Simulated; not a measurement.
TaP2S2: stable or not

The structure comes from a generated guess, relaxed at this level; another structure or a mixture of phases may lie lower.

The calculation used DFT PBE+D3(BJ), scalar-relativistic, plane waves, PAW. Settings of the last relaxation (5-atom cell): 420 eV, 12×12×1 k points, Gaussian smearing of 0.10 eV, no spin polarisation.

This is a two-dimensional sheet: the third axis spans vacuum and isn't periodic.

```xyz
5
Lattice="3.2925 0.0000 0.0000 -1.6463 2.8514 0.0000 0.0000 0.0000 38.4213" Properties=species:S:1:pos:R:3 pbc="T T F"
Ta    0.0000    0.0000    9.0583
P     0.0000    1.9009   13.2563
P     0.0000    0.0000   14.4792
S     1.6463    0.9505    7.4701
S     1.6463    0.9505   10.6205
```

Energies over the elements count from the elements' standard structures at the same level, with no fitted energy shifts. The references include black phosphorus.

Problem. These tests were run: energy against the elements; phonons at Γ. What do they show?

Solution.

```
                       test                       result
energy against the elements                −0.59 eV/atom
               phonons at Γ  lowest optical mode 42 cm⁻¹
```

It fails none of these tests. Whether a mixture of other phases lies lower isn't tested here. Phonons away from Γ weren't computed.

Spin–orbit coupling, which can matter for Ta, is left out. An odd number of electrons in the primitive cell allows no gap without spin; a larger cell or a magnetic state could open one. The run for the phonons used a 12×12×1 k mesh and Fermi–Dirac smearing of 0.15 eV.

Wall time of the runs, where recorded: PBE+D3(BJ) single point (3 runs, 5 atoms), 14 to 47 s each; PBE+D3(BJ) cell relaxation (2 runs, 5 atoms), 82 s to 3.1 min each; PBE+D3(BJ) phonon run, 15 min. They ran on one thread of Arm Neoverse N1. Launch command: `dft run input.yaml --threads 1 --pin off --max-ram 2560MiB --backend cpu --events-out ev --progress --plain --runs-dir out`. Each time covers all that its run computed. The hosts were shared, so the times are rough. The program was a development build.
